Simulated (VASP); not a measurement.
# Zn2SnN2 (Pmmm) in VASP: notebook

One crystal, Zn2SnN2, is run at these levels: PBE; tasks: relaxation of cell and atoms.

Everything below comes from runs of VASP 6.6.1. Logs are shortened: lines on timing, memory, paths and dates and some standing lists are left out, and cuts for length are marked.

## 1. The structure

The structure is orthorhombic, space group Pmmm (No. 47). The conventional cell has a = 2.954 Å, b = 4.845 Å, c = 5.436 Å, α = 90.00°, β = 90.00°, γ = 90.00°. Zn (site symmetry m2m) is surrounded by 2 N at 2.10 Å and 1 Zn at 2.13 Å. Sn (site symmetry mmm) is surrounded by 4 N at 1.85 Å. N (site symmetry mm2) has 2 Sn at 1.85 Å and 2 Zn at 2.10 Å as nearest neighbours.

The cell was built by a generator and needn't be a form met in nature.

## 2. Relaxation of cell and atoms, PBE

INCAR

```
PREC = Normal
ENCUT = 520
EDIFF = 1E-4
ISMEAR = 0
SIGMA = 0.15
LREAL = F
LASPH = T
NELM = 60
ALGO = Fast
ISIF = 3
LWAVE = F
LCHARG = F
GGA = PE
IBRION = 2
NSW = 24
EDIFFG = -0.08
```

KPOINTS

```
Automatic mesh
0
Gamma
  5 3 3
```

POSCAR

```
Zn2SnN2
1.0
    2.9536188100      0.0000000000      0.0000000000
    0.0000000000      4.8448430400      0.0000000000
    0.0000000000      0.0000000000      5.4359114700
Zn Sn N
2 1 2
Direct
    0.0000000000      0.2195630200      0.5000000000
    0.0000000000      0.7804369800      0.5000000000
    0.5000000000      0.5000000000      0.0000000000
    0.0000000000      0.5000000000      0.2043566800
    0.0000000000      0.5000000000      0.7956433200
```

Potentials or basis: VASP PAW PBE potentials, release 64 (Zn, Sn_d, N).

Run with:

```sh
cat potpaw_PBE.64/Zn/POTCAR potpaw_PBE.64/Sn_d/POTCAR potpaw_PBE.64/N/POTCAR > POTCAR
mpirun -np 1 vasp_std > vasp.out
```

OUTCAR:

```text
PREC = Normal
   ENCUT = 520
   EDIFF = 1E-4
   ISMEAR = 0
   LREAL = F
   LASPH = T
   NELM = 60
   ISIF = 3
   GGA = PE
   IBRION = 2
   NSW = 24
   EDIFFG = -0.08

 ion  position               nearest neighbor table
   1  0.000  0.220  0.500-   4 2.10   5 2.10   2 2.13   2 2.72   3 3.38   3 3.38   3 3.38   3 3.38

   2  0.000  0.780  0.500-   4 2.10   5 2.10   1 2.13   1 2.72   3 3.38   3 3.38   3 3.38   3 3.38

   3  0.500  0.500  0.000-   4 1.85   5 1.85   4 1.85   5 1.85   1 3.38   2 3.38   1 3.38   2 3.38
                             1 3.38   2 3.38   1 3.38   2 3.38
   4  0.000  0.500  0.204-   3 1.85   3 1.85   1 2.10   2 2.10
   5  0.000  0.500  0.796-   3 1.85   3 1.85   1 2.10   2 2.10

  LATTYP: Found a simple orthorhombic cell.
 ALAT       =     2.9536188100
 B/A-ratio  =     1.6403074844
 C/A-ratio  =     1.8404241778

  Lattice vectors:

 A1 = (   2.9536188100,   0.0000000000,   0.0000000000)
 A2 = (   0.0000000000,   4.8448430400,   0.0000000000)
 A3 = (   0.0000000000,   0.0000000000,   5.4359114700)

Analysis of symmetry for initial positions (statically):
=====================================================================
 Subroutine PRICEL returns:
 Original cell was already a primitive cell.

 Routine SETGRP: Setting up the symmetry group for a
 simple orthorhombic supercell.

 Subroutine GETGRP returns: Found  8 space group operations
 (whereof  8 operations were pure point group operations)
 out of a pool of  8 trial point group operations.

The static configuration has the point symmetry D_2h.

Analysis of symmetry for dynamics (positions and initial velocities):
=====================================================================
 Subroutine PRICEL returns:
 Original cell was already a primitive cell.

 Routine SETGRP: Setting up the symmetry group for a
 simple orthorhombic supercell.

 Subroutine GETGRP returns: Found  8 space group operations
 (whereof  8 operations were pure point group operations)
 out of a pool of  8 trial point group operations.

The dynamic configuration has the point symmetry D_2h.

 Subroutine INISYM returns: Found  8 space group operations
 (whereof  8 operations are pure point group operations),
 and found     1 'primitive' translations

----------------------------------------------------------------------------------------

                                     Primitive cell

  volume of cell :      77.7869

  direct lattice vectors                    reciprocal lattice vectors
     2.953618810  0.000000000  0.000000000     0.338567725  0.000000000  0.000000000
     0.000000000  4.844843040  0.000000000     0.000000000  0.206405036  0.000000000
     0.000000000  0.000000000  5.435911470     0.000000000  0.000000000  0.183961789

  length of vectors
     2.953618810  4.844843040  5.435911470     0.338567725  0.206405036  0.183961789

  position of ions in fractional coordinates (direct lattice)
     0.000000000  0.219563020  0.500000000
     0.000000000  0.780436980  0.500000000
     0.500000000  0.500000000  0.000000000
     0.000000000  0.500000000  0.204356680
     0.000000000  0.500000000  0.795643320

  ion indices of the primitive-cell ions
   primitive index   ion index
                 1           1
                 2           2
                 3           3
                 4           4
                 5           5

----------------------------------------------------------------------------------------

 KPOINTS: Automatic mesh

Automatic generation of k-mesh.
 Grid dimensions read from file:
 generate k-points for:    5    3    3

 Generating k-lattice:

  Cartesian coordinates                     Fractional coordinates (reciprocal lattice)
     0.067713545  0.000000000  0.000000000     0.200000000  0.000000000  0.000000000
     0.000000000  0.068801679  0.000000000     0.000000000  0.333333333  0.000000000
     0.000000000  0.000000000  0.061320596     0.000000000  0.000000000  0.333333333

  Length of vectors
     0.067713545  0.068801679  0.061320596

  Shift w.r.t. Gamma in fractional coordinates (k-lattice)
     0.000000000  0.000000000  0.000000000

 Subroutine IBZKPT returns following result:
 ===========================================

 Found     12 irreducible k-points:

 Following reciprocal coordinates:
            Coordinates               Weight
  0.000000  0.000000  0.000000      1.000000
  0.200000  0.000000  0.000000      2.000000
  0.400000  0.000000  0.000000      2.000000
  0.000000  0.333333  0.000000      2.000000
  0.200000  0.333333  0.000000      4.000000
  0.400000  0.333333  0.000000      4.000000
  0.000000  0.000000  0.333333      2.000000
  0.200000  0.000000  0.333333      4.000000
  0.400000  0.000000  0.333333      4.000000
  0.000000  0.333333  0.333333      4.000000
  0.200000  0.333333  0.333333      8.000000
  0.400000  0.333333  0.333333      8.000000
   k-points           NKPTS =     12   k-points in BZ     NKDIM =     12   number of bands    NBANDS=     28
   number of dos      NEDOS =    301   number of ions     NIONS =      5
   total plane-waves  NPLWV =  13440
   dimension x,y,z NGX =    16 NGY =   28 NGZ =   30
   dimension x,y,z NGXF=    32 NGYF=   56 NGZF=   60
   ions per type =               2   1   2
   NGX,Y,Z   is equivalent  to a cutoff of   9.01,  9.61,  9.17 a.u.
   NGXF,Y,Z  is equivalent  to a cutoff of  18.01, 19.22, 18.35 a.u.
 SYSTEM =  unknown system
   PREC   = normal    normal or accurate (medium, high low for compatibility)
   ISTART =      0    job   : 0-new  1-cont  2-samecut
   ICHARG =      2    charge: 1-file 2-atom 10-const
   ISPIN  =      1    spin polarized calculation?
   LNONCOLLINEAR =      F non collinear calculations
   LSORBIT =      F    spin-orbit coupling
   LASPH  =      T    aspherical Exc in radial PAW
   ENCUT  =  520.0 eV  38.22 Ry    6.18 a.u.   5.49  9.01 10.11*2*pi/ulx,y,z
   NELM   =     60;   NELMIN=  2; NELMDL= -5     # of ELM steps
   EDIFF  = 0.1E-03   stopping-criterion for ELM
   LREAL  =      F    real-space projection
   EDIFFG = -.8E-01   stopping-criterion for IOM
   NSW    =     24    number of steps for IOM
   IBRION =      2    ionic relax: 0-MD 1-quasi-New 2-CG
   NFREE  =      1    steps in history (QN), initial steepest desc. (CG)
   ISIF   =      3    stress and relaxation
   ISYM   =      2    0-nonsym 1-usesym 2-fastsym
   POTIM  = 0.5000    time-step for ionic-motion
   TEBEG  =    0.0;   TEEND  =   0.0 temperature during run
   PSTRESS=    0.0 pullay stress
   NELECT =      48.0000    total number of electrons
   NUPDOWN=      -1.0000    fix difference up-down
   EMIN   =  10.00;   EMAX   =-10.00  energy-range for DOS
   EFERMI =   0.00;   METHOD = LEGACY
   ISMEAR =     0;   SIGMA  =   0.15  broadening in eV -4-tet -1-fermi 0-gaus
   EFERMI_NEDOS =   21; number of points for ismear=-14 and -15
   IALGO  =     68    algorithm
   IMIX   =      4    mixing-type and parameters
     AMIX     =   0.40;   BMIX     =  1.00
     AMIX_MAG =   1.60;   BMIX_MAG =  1.00
  volume/ion in A,a.u.               =      15.56       104.99
  Fermi-wavevector in a.u.,A,eV,Ry     =   1.393755  2.633815 26.430033  1.942553
  Thomas-Fermi vector in A             =   2.517370
   LORBIT       =      0    0 simple, 1 ext, 2 COOP (PROOUT), +10 PAW based schemes
   GGA     = PE    functional components
   LHFCALC =     F    Hartree Fock is set to
   AEXX    =    0.0000 exact exchange contribution
   IVDW    =     0    specifies the selected vdW correction
   LEPSILON=     F    determine dielectric tensor
   LRPA    =     F    only Hartree local field effects (RPA)
 conjugate gradient relaxation of ions
 non-spin polarized calculation
 RMM-DIIS sequential band-by-band and
 Gauss-broadening in eV      SIGMA  =   0.15
  energy-cutoff  :      520.00
  volume of cell :       77.79
 maximum number of plane-waves:      2129
   NGX = 11   NGY = 19   NGZ = 21

--------------------------------------- Ionic step        1  -------------------------------------------

 number of electron      48.0000022 magnetization

 Free energy of the ion-electron system (eV)
  ---------------------------------------------------
  ext. energy  EPLUGINS =         0.00000000
  ---------------------------------------------------
  free energy    TOTEN  =       -16.67037079 eV

  energy without entropy =      -16.65224944  energy(sigma->0) =      -16.66131012

 E-fermi :   4.9147     XC(G=0): -10.1877

 val. band max:        4.8579139272   @ k =   0.0000   0.0000   0.3333
 cond. band min:       4.9479019935   @ k =   0.4000   0.3333   0.0000
 fundamental gap:      0.0899880663
 Fermi energy:         4.9146828901

 k-point     1 :       0.0000    0.0000    0.0000
  band No.  band energies     occupation
      1     -18.2870      2.00000
      2     -17.1945      2.00000
      3     -16.9935      2.00000
      4     -16.8895      2.00000
      5     -16.8486      2.00000
      6     -12.3323      2.00000
[... 471 lines left out ...]
  FREE ENERGIE OF THE ION-ELECTRON SYSTEM (eV)
  ---------------------------------------------------
  free  energy   TOTEN  =        -7.3807875464 eV

  energy  without entropy=       -7.3630011468  energy(sigma->0) =       -7.37189435

[... ionic steps 4 to 17 ...]

--------------------------------------- Ionic step       18  -------------------------------------------

 number of electron      47.9999808 magnetization

------------------------ aborting loop because EDIFF is reached ----------------------------------------

  FORCE on cell =-STRESS in cart. coord.  units (eV):
  Direction    XX          YY          ZZ          XY          YZ          ZX
  --------------------------------------------------------------------------------------
  -------------------------------------------------------------------------------------
  Total       -0.5156657      0.0169155     -0.3313230      0.0000000      0.0000000      0.0000000
  in kB       -8.5641073      0.2809305     -5.5025684      0.0000000      0.0000000      0.0000000
  external PRESSURE =      -4.5952484 kB  Pullay stress =       0.0000000 kB
[... 63 lines left out ...]
  energy  without entropy=      -20.3842391142  energy(sigma->0) =      -20.39059649

--------------------------------------- Ionic step       20  -------------------------------------------

 number of electron      47.9999764 magnetization

 Free energy of the ion-electron system (eV)
  ---------------------------------------------------
  ext. energy  EPLUGINS =         0.00000000
  ---------------------------------------------------
  free energy    TOTEN  =       -20.39725157 eV

  energy without entropy =      -20.38456915  energy(sigma->0) =      -20.39091036

 E-fermi :   2.9525     XC(G=0):  -9.1812

 val. band max:        2.8798196251   @ k =   0.4000   0.3333   0.3333
 cond. band min:       3.2021320091   @ k =   0.0000   0.0000   0.3333
 fundamental gap:      0.3223123840
 Fermi energy:         2.9525398413

 k-point     1 :       0.0000    0.0000    0.0000
  band No.  band energies     occupation
      1     -19.2723      2.00000
      2     -18.9377      2.00000
      3     -18.8780      2.00000
      4     -18.7191      2.00000
      5     -18.6825      2.00000
      6     -12.6142      2.00000
[... 393 lines left out ...]
  FREE ENERGIE OF THE ION-ELECTRON SYSTEM (eV)
  ---------------------------------------------------
  free  energy   TOTEN  =       -20.3972515700 eV

  energy  without entropy=      -20.3845691537  energy(sigma->0) =      -20.39091036

 reached required accuracy - stopping structural energy minimisation
```

Run time: 2.2 min. Hardware: 1 thread of Intel Xeon Platinum 8559C (Emerald Rapids), shared host; peak memory 0.16 GiB.

Results:

```yaml
Free_energy: -20.3973 eV
Relaxed_volume: 19.24 Å³/atom
Relaxed_cell: a = 3.153 Å, b = 5.246 Å, c = 5.815 Å, α = 90.00°, β = 90.00°, γ = 90.00°
Space_group_after_relaxing_to_0.05_Å: Pmmm (No. 47)
Energy_gained_by_relaxing: 745.4 meV/atom
Ionic_steps: 20
Pressure_after_relaxing: 0.2 GPa
Largest_force_after_relaxing: 0.035 eV/Å
Band_gap_on_the_k_mesh: none (metal or under the smearing width)
```

Forces in eV/Å, atoms in the order of the input:
```
Zn   0.000  0.035  0.000
Zn   0.000 -0.035  0.000
Sn   0.000  0.000  0.000
N    0.000  0.000  0.017
N    0.000  0.000 -0.017
```

Stress tensor (GPa, compression positive):
```
 0.28  0.00  0.00
 0.00 -0.25  0.00
 0.00  0.00  0.59
```

The path:
| step | energy change (eV) | largest force (eV/Å) | pressure (GPa) | volume (Å³) |
| --- | --- | --- | --- | --- |
| 1 | 0.0000 | 10.5841 | 38.97 | 77.79 |
| 2 | -0.3696 | 3.7298 | -5.34 | 127.50 |
| 3 | 9.2896 | 0.9551 | 3.05 | 95.95 |
| 4 | -3.4201 | 1.7532 | 0.02 | 95.37 |
| 5 | -3.3369 | 1.4128 | 10.09 | 86.32 |
| 6 | -3.5519 | 0.7562 | 3.51 | 91.73 |
| 7 | -3.5546 | 0.6174 | 3.37 | 91.29 |
| 8 | -3.5534 | 0.4099 | 4.58 | 90.67 |
| 9 | -3.5548 | 0.5284 | 4.19 | 91.01 |
| 10 | -3.7110 | 0.0870 | -0.68 | 96.87 |
| 11 | -3.7108 | 0.0962 | -1.57 | 97.02 |
| 12 | -3.7189 | 0.3259 | 0.09 | 95.84 |
| 13 | -3.7205 | 0.2617 | 0.42 | 96.22 |
| 14 | -3.7204 | 0.2456 | -0.03 | 96.28 |
| 15 | -3.7247 | 0.1023 | -0.40 | 96.14 |
| 16 | -3.7252 | 0.1272 | 0.35 | 96.05 |
| 17 | -3.7264 | 0.1019 | -0.14 | 96.45 |
| 18 | -3.7264 | 0.0970 | -0.46 | 96.47 |
| 19 | -3.7266 | 0.0653 | -0.82 | 96.15 |
| 20 | -3.7269 | 0.0354 | 0.21 | 96.20 |

Final structure:
```
Zn Sn N
1.0
     3.15347    0.00000    0.00000
     0.00000    5.24612    0.00000
     0.00000    0.00000    5.81483
Zn Sn N
2 1 2
Direct
  0.00000 0.22869 0.50000
  0.00000 0.77131 0.50000
  0.50000 0.50000 0.00000
  0.00000 0.50000 0.24434
  0.00000 0.50000 0.75566
```

Caveat: the k mesh is coarse (spacing up to 0.43 Å⁻¹), so the values aren't converged; the volume moved by over 15 % at a fixed basis, so the end points are rough; the relaxation stopped at a loose force limit of 0.08 eV/Å, so its end isn't a converged minimum.

## 3. Relaxation of cell and atoms, PBE

This run uses another cell than the first one, of 14.93 Å³/atom, 0.960 times its volume.

INCAR is that of step 2.

KPOINTS

```
Automatic mesh
0
Gamma
  4 4 4
```

POSCAR

```
Zn2SnN2
1.0
   -2.4598801000      2.4598801000      3.0838103100
    2.4598801000     -2.4598801000      3.0838103100
    2.4598801000      2.4598801000     -3.0838103100
Zn Sn N
2 1 2
Direct
    0.5000000000      0.0000000000      0.5000000000
    0.0000000000      0.5000000000      0.5000000000
    0.0000000000      0.0000000000      0.0000000000
    0.7500000000      0.2500000000      0.5000000000
    0.2500000000      0.7500000000      0.5000000000
```

Potentials or basis: VASP PAW PBE potentials, release 64 (Zn, Sn_d, N).

Run with:

```sh
cat potpaw_PBE.64/Zn/POTCAR potpaw_PBE.64/Sn_d/POTCAR potpaw_PBE.64/N/POTCAR > POTCAR
mpirun -np 1 vasp_std > vasp.out
```

It took 7.4 min on 1 thread of Intel Xeon Platinum 8559C (Emerald Rapids), shared host; peak memory 0.18 GiB.

It converged, with:

```
Free energy                            : -17.6046 eV
Relaxed volume                         : 21.61 Å³/atom
Relaxed cell                           : a = 5.267 Å, b = 5.267 Å, c = 5.267 Å, α = 116.57°, β = 116.57°, γ = 96.04°
Space group after relaxing (to 0.05 Å) : I4/mmm (No. 139)
Energy gained by relaxing              : 1025.0 meV/atom
Ionic steps                            : 22
Pressure after relaxing                : 0.4 GPa
Band gap on the k mesh                 : none (metal or under the smearing width)
```

The path:
```tsv
step	energy change (eV)	largest force (eV/Å)	pressure (GPa)	volume (Å³)
1	0.0000	0.0000	64.28	74.64
2	3.5792	0.0000	-15.15	152.28
3	257.0682	0.0000	28.02	99.75
4	79.6768	0.0000	28.94	120.84
5	7.1878	0.0000	-7.77	138.12
6	0.0429	0.0000	-11.73	129.33
7	-0.9965	0.0000	-11.67	125.05
8	-1.2946	0.0000	-11.21	122.94
9	13.0390	0.0000	22.46	94.48
10	-3.6865	0.0000	-6.65	109.14
11	-4.7586	0.0000	-2.37	103.59
12	-4.8897	0.0000	7.95	97.17
13	-4.9693	0.0000	2.91	99.83
14	-4.9707	0.0000	3.40	99.37
15	-5.0917	0.0000	2.77	104.08
16	-5.1043	0.0000	1.73	108.99
17	-5.1114	0.0000	1.36	107.59
18	-5.1085	0.0000	1.64	105.83
19	-5.1112	0.0000	1.62	106.52
20	-5.0978	0.0000	-2.56	110.96
21	-5.1252	0.0000	-0.45	108.47
22	-5.1249	0.0000	0.40	108.03
```

Final structure:
```
Zn Sn N
1.0
    -2.76879    2.76879    3.52299
     2.76879   -2.76879    3.52299
     2.76879    2.76879   -3.52299
Zn Sn N
2 1 2
Direct
  0.50000 0.00000 0.50000
  0.00000 0.50000 0.50000
  0.00000 0.00000 0.00000
  0.75000 0.25000 0.50000
  0.25000 0.75000 0.50000
```

Levels at points of the mesh, in eV from the Fermi level:
```csv
k point,band 22,band 23,band 24,band 25,band 26,band 27
"(0.00, 0.00, 0.00)",-2.15,-0.60,-0.60,0.05,0.05,1.57
"(0.50, 0.00, 0.00)",-1.68,-1.22,-0.43,1.59,1.73,2.04
"(0.50, 0.50, 0.00)",-1.40,-1.33,-0.14,0.14,2.70,2.86
"(0.50, 0.50, 0.50)",-2.53,0.05,0.05,0.82,1.76,1.76
```

Caveat: the k mesh is coarse (spacing up to 0.45 Å⁻¹), so the values aren't converged; the volume moved by over 15 % at a fixed basis, so the end points are rough; the relaxation stopped at a loose force limit of 0.08 eV/Å, so its end isn't a converged minimum.
